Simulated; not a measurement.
# TiAgS: reading a single point

```yaml
crystal:
  lattice:
    - [2.02291, 3.29776, 0.00000]
    - [4.04582, -6.59551, 0.00000]
    - [0.00000, 0.00000, -7.94113]
  atoms:
    - { symbol: Ti, position: [0.43280, 0.28360, 0.75140] }
    - { symbol: Ti, position: [0.43280, 0.78360, 0.75140] }
    - { symbol: Ti, position: [0.56720, 0.21640, 0.25140] }
    - { symbol: Ti, position: [0.56720, 0.71640, 0.25140] }
    - { symbol: Ag, position: [0.99500, 0.00250, 0.50000] }
    - { symbol: Ag, position: [0.99500, 0.50250, 0.50000] }
    - { symbol: Ag, position: [0.00500, 0.49750, 0.00000] }
    - { symbol: Ag, position: [0.00500, 0.99750, 0.00000] }
    - { symbol: S, position: [0.78590, 0.10705, 0.75160] }
    - { symbol: S, position: [0.78590, 0.60705, 0.75160] }
    - { symbol: S, position: [0.21410, 0.39295, 0.25160] }
    - { symbol: S, position: [0.21410, 0.89295, 0.25160] }
```

Single point with r2SCAN, collinear spin. Cutoff 500 eV, PAW datasets, 5×3×3 Γ-centred k mesh, fermi-dirac filling (width 0.1 eV).

No atom carries over 0.3 μB, and the net moment is 0.53 μB a cell; the state need not be the lowest.

(1) What is the formation energy?

(2) Is there a gap?

(3) Describe some of the short contacts.

(4) Which element gives electrons and which takes them?

(5) Where is the largest force?

(6) What does the stress say?

Origin: a known structure type with other elements, at an estimated volume, so it need not be a known compound. Caveats: the k mesh is coarse if the cell is a metal.

Results:

(1) -0.20 eV an atom against the elements' usual phases (free molecules for gases, crystals otherwise, with no correction for O₂ or N₂), so it is bound against them; other compounds may still compete. Relaxing would lower it.

(2) It is a metal, with about 10 states/eV a cell as the mean within 0.25 eV of the Fermi level, mostly Ti d (73 %).

(3) Ti–S at 2.24 Å: least valence density 0.65 e/Å³ and ELF 0.38 there. Ag–S at 2.43 Å: least valence density 0.50 e/Å³ and ELF 0.28 there. Both are smooth PAW fields, read partly inside the augmentation spheres.

(4) Bader charges in e: Ti +1.38, Ag -0.24, S -1.14. In the mean Ti gives up most and S takes most.

(5) The largest is on S9 (and as large on other atoms): 1.38 eV/Å, components (-0.06, -1.37, -0.04). It makes 118° with the line to a nearest neighbour, Ti1 at 2.24 Å.

(6) The pressure is 10.8 GPa (compression positive), so with the atoms held at these fractions the cell would first expand; the forces are large, so a full relaxation may end otherwise. The principal stresses 7.9, 9.2, 15.2 GPa differ, so its shape would change too.

Run time: the run behind this (12 atoms in its input) took 3.5 min of wall time on 2 threads (processor not recorded). The program was a development build.
